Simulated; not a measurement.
Theory: DFT PBE, scalar-relativistic, plane waves, PAW. Settings: cutoff 420 eV, Γ-centred meshes spaced at most about 0.3 Å⁻¹, and about 0.25 Å⁻¹ or finer for metals (2π included), Gaussian smearing. Spin is collinear in cells that carry moments; the others ran without spin or lost their moments.

Temperature and zero-point effects are left out.

Two relaxed structures of TiW₅C₆:

1. (no moments)

```
Ti W C
1.0
     3.08704    0.00000    0.00000
    -1.54352    2.67346    0.00000
     0.00000    0.00000   15.17194
Ti W C
1 5 6
Cartesian
  0.0000 0.0000 7.5860
  0.0000 1.7823 12.6577
  1.5435 0.8912 10.0853
  0.0000 1.7823 5.0866
  1.5435 0.8912 2.5142
  0.0000 0.0000 0.0000
  0.0000 0.0000 11.3836
  0.0000 1.7823 8.8425
  1.5435 0.8912 6.3295
  0.0000 0.0000 3.7883
  0.0000 1.7823 1.2587
  1.5435 0.8912 13.9132
```

2. (parallel moments up to 0.3 μB)

```
Ti W C
1.0
     2.93326    0.00000    0.00000
    -1.46663    2.54027    0.00000
     0.00000    0.00000   16.99799
Ti W C
1 5 6
Direct
  0.00000 0.00000 0.00000
  0.00000 0.00000 0.83537
  0.00000 0.00000 0.16464
  0.00000 0.00000 0.33247
  0.00000 0.00000 0.50000
  0.00000 0.00000 0.66753
  0.66667 0.33333 0.91436
  0.66667 0.33333 0.08564
  0.66667 0.33333 0.25009
  0.66667 0.33333 0.41654
  0.66667 0.33333 0.58346
  0.66667 0.33333 0.74991
```

Question: Which would you expect to be lower, and how large is the difference?

Answer: Cell 2 is lower, by 209 meV/atom. Cell 1 has Ti and W ordered on rock salt sites, space group P-3m1 (No. 164), 10.4 Å³/atom and no gap on its mesh; cell 2 has Ti and W ordered on tungsten carbide sites, space group P-6m2 (No. 187), 10.6 Å³/atom and no gap. Counting C atoms around Ti and W (those within 1.25 times the shortest such distance or 1.15 times the sum of covalent radii), cell 1 and cell 2 both have Ti 6, W 6. Their magnetic states differ too, which can make part of the margin. Both come from invented guesses.

Spin–orbit coupling, which can matter for W, is left out. The magnetic state reached may not be the lowest. Cells relaxed within their symmetry can be saddle points. Some structure types and database cells were kept out of the candidates from the start, so a known form may be missing.

The clear preference for the tungsten carbide arrangement fits the tungsten-rich composition. Both cells give each metal six carbon neighbours, and the favoured one is slightly less dense, so neither coordination number nor packing explains the order. What differs is the geometry, trigonal prismatic instead of octahedral, and how it suits the electron count. Rock salt suits TiC, where the valence electrons just fill the bonding metal d–carbon p states. The two extra electrons of each W would enter less favourable metal d states there, whereas the prismatic arrangement turns them into metal–metal bonding and places a pseudogap near the filling of WC. Titanium gives up its preferred octahedral site, but it is the minority metal. The weak moments are probably itinerant, arising as Ti lowers the filling below that pseudogap, and are too small to be a likely main source of the margin. The ordering does not establish a stable compound: Ti dissolves very little in hexagonal WC, so separation into WC and a Ti-rich rock salt carbide is a likely competitor.
